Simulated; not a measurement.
Relaxing ZnF₂ in the fluorite type

First guess:

```yaml
crystal:
  lattice:
    - [0.00000, 2.55533, 2.55533]
    - [2.55533, 0.00000, 2.55533]
    - [2.55533, 2.55533, 0.00000]
  atoms:
    - { symbol: Zn, position: [0.00000, 0.00000, 0.00000] }
    - { symbol: F, position: [0.25000, 0.25000, 0.25000] }
    - { symbol: F, position: [0.75000, 0.75000, 0.75000] }
```

All numbers below come from an electronic-structure code, DFT, PBE, PAW with the program's default frozen-core files, scalar-relativistic.

Cell and atoms relax within the symmetry of the start on a 12×12×12 k mesh with 0.08 eV Fermi–Dirac smearing.

The start is built from a prototype, known or not as a phase of this compound; the cutoff is 420 eV.

Task: What is the pressure of the first guess?

Result: -2.11 GPa.

Task: What does it relax to?

Result: a = 5.078 Å, b = 5.078 Å, c = 5.078 Å, α = 90.00°, β = 90.00°, γ = 90.00° (conventional cell), 10.91 Å³ per atom:
Space group Fm-3m (No. 225). a = 5.078 Å, b = 5.078 Å, c = 5.078 Å, α = 90.00°, β = 90.00°, γ = 90.00°
```
atom  site  symmetry       x       y       z
  Zn    4a      m-3m  0.0000  0.0000  0.0000
   F    8c      -43m  0.2500  0.7500  0.7500
```

Task: How much energy does the relaxation release?

Result: 1 meV/atom.

Run time: the run behind this (3 atoms in its input) needed 9 s of wall time on one thread (processor not recorded). The program was a development build.
